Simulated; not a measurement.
Level of theory: DFT PBE, scalar-relativistic, plane waves, PAW. Settings: cutoff 420 eV, Γ-centred meshes spaced at most about 0.3 Å⁻¹, and about 0.25 Å⁻¹ or finer for metals (2π included), Gaussian smearing. No spin polarisation.

These are static total energies at zero pressure.

Two forms of Lu₂SiNF₂ were relaxed alike.

1.

```cif
data_structure
_symmetry_space_group_name_H-M 'P4/nmm:1'
_symmetry_Int_Tables_number 129
_cell_length_a 3.3245
_cell_length_b 3.3245
_cell_length_c 15.3248
_cell_angle_alpha 90.000
_cell_angle_beta 90.000
_cell_angle_gamma 90.000
_cell_volume 169.38
loop_
_atom_site_label
_atom_site_type_symbol
_atom_site_symmetry_multiplicity
_atom_site_Wyckoff_symbol
_atom_site_fract_x
_atom_site_fract_y
_atom_site_fract_z
_atom_site_occupancy
Lu1 Lu 2 c 0.00000 0.50000 0.68385 1
Lu2 Lu 2 c 0.50000 0.00000 0.91703 1
Si1 Si 2 c 0.00000 0.50000 0.43233 1
N1 N 2 c 0.50000 0.00000 0.45394 1
F1 F 2 c 0.50000 0.00000 0.76961 1
F2 F 2 c 0.00000 0.50000 0.85584 1
```

2.

```cif
data_structure
_symmetry_space_group_name_H-M 'P-4m2'
_symmetry_Int_Tables_number 115
_cell_length_a 3.2617
_cell_length_b 3.2617
_cell_length_c 7.7127
_cell_angle_alpha 90.000
_cell_angle_beta 90.000
_cell_angle_gamma 90.000
_cell_volume 82.05
loop_
_atom_site_label
_atom_site_type_symbol
_atom_site_symmetry_multiplicity
_atom_site_Wyckoff_symbol
_atom_site_fract_x
_atom_site_fract_y
_atom_site_fract_z
_atom_site_occupancy
Lu1 Lu 2 g 0.50000 0.00000 0.27389 1
Si1 Si 1 a 0.00000 0.00000 0.00000 1
N1 N 1 b 0.50000 0.50000 0.00000 1
F1 F 2 g 0.50000 0.00000 0.58976 1
```

Task: Which is lower in energy, and by how much?

Result: Cell 1 is lower, by 63 meV/atom. Cell 1 has space group P4/nmm (No. 129), 14.1 Å³/atom and no gap on its mesh; cell 2 has space group P-4m2 (No. 115), 13.7 Å³/atom and no gap. Counting F or N atoms around Lu and Si (for each partner element, those within 1.25 times its shortest distance or 1.15 times the sum of covalent radii, where it is the nearest in units of that sum or under 1.3; a plus sign parts groups by distance over the sum of covalent radii; the shortest distance is added where it exceeds 1.18 times the sum of covalent radii; a slash parts the counts of unlike sites), cell 1 has Lu 5/1+5, Si 1 and cell 2 has Lu 7, Si 4 from 2.3 Å. The lower one is the more open, so pressure narrows the difference. Both come from invented guesses.

In P-4m2 an odd number of electrons in the primitive cell allows no gap without spin; a larger cell or a magnetic state could open one. Cells relaxed within their symmetry can be saddle points.
